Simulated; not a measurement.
Theory: DFT PBE, scalar-relativistic, plane waves, PAW. All cells share a 420 eV cutoff and Γ-centred k meshes spaced at most about 0.3 Å⁻¹ (about 0.25 or finer for metals, 2π included). No spin polarisation.

Temperature and zero-point effects are left out.

Problem. Which of these relaxed structures of HfH2F2 is the lowest in energy?
1.

```xyz
5
Lattice="-1.3858 4.1754 4.6999 1.3858 -4.1754 4.6999 1.3858 4.1754 -4.6999" Properties=species:S:1:pos:R:3 pbc="T T T"
Hf    0.0000    0.0000    0.0000
H     0.0000    0.0000    4.3247
H     0.0000    0.0000    5.0750
F     1.3858    0.0000    1.6155
F     0.0000    4.1754    3.0844
```

2.

```xyz
5
Lattice="2.2534 -3.0527 0.0000 2.2534 3.0527 0.0000 0.0000 0.0000 3.6396" Properties=species:S:1:pos:R:3 pbc="T T T"
Hf    0.0000    0.0000    0.0000
H     2.2534   -1.0690    0.0000
H     2.2534    1.0690    0.0000
F     1.0931    0.0000    1.8198
F     3.4137    0.0000    1.8198
```

3.

```xyz
5
Lattice="-1.7395 1.7395 3.5590 1.7395 -1.7395 3.5590 1.7395 1.7395 -3.5590" Properties=species:S:1:pos:R:3 pbc="T T T"
Hf    0.0000    0.0000    0.0000
H     0.0000    0.0000    3.9458
H     0.0000    0.0000    3.1721
F     0.0000    1.7395    1.7795
F     1.7395    0.0000    1.7795
```

4.

```xyz
5
Lattice="-2.2172 2.2172 3.0202 2.2172 -2.2172 3.0202 2.2172 2.2172 -3.0202" Properties=species:S:1:pos:R:3 pbc="T T T"
Hf    0.0000    0.0000    0.0000
H     0.0000    2.2172    1.5101
H     2.2172    0.0000    1.5101
F     0.0000    0.0000    1.9194
F     0.0000    0.0000    4.1210
```

5.

```xyz
5
Lattice="-1.6809 2.2961 3.3681 1.6809 -2.2961 3.3681 1.6809 2.2961 -3.3681" Properties=species:S:1:pos:R:3 pbc="T T T"
Hf    0.0000    0.0000    0.0000
H     0.0000    2.2961    2.4587
H     1.6809    0.0000    0.9094
F     0.0000    0.0000    4.5846
F     0.0000    0.0000    2.1516
```

Solution. 2. The next of these, cell 1, lies 0.32 eV/atom higher. Forms: cell 2 Cmmm; cell 1 Immm; cell 5 Immm; cell 3 I4/mmm; cell 4 I4/mmm. Counting F or H atoms around Hf (for each partner element, those within 1.25 times its shortest distance or 1.15 times the sum of covalent radii, where it is the nearest in units of that sum or under 1.3): cell 2 has Hf 6; cell 1 has Hf 4; cell 5 has Hf 6; cell 3 has Hf 16; cell 4 has Hf 2. Cell 1 holds H–H pairs as short as in free H₂ molecules (shortest 0.75 Å); cell 3 holds H–H pairs as short as in free H₂ molecules (shortest 0.77 Å) (bonds between like non-metal atoms; other contacts aren't counted). All come from invented guesses.

Weakly bound directions are ill-defined at this level, which has no dispersion term (Immm at 21.8 Å³/atom), and this can change margins and order among such cells. These runs have no spin–orbit coupling, which can matter for Hf. With hydrogen, zero-point motion can shift such differences by 10 meV/atom or more. Cells relaxed within their symmetry can be saddle points. Some types were kept out of the candidates beforehand, so the set may lack a known form.
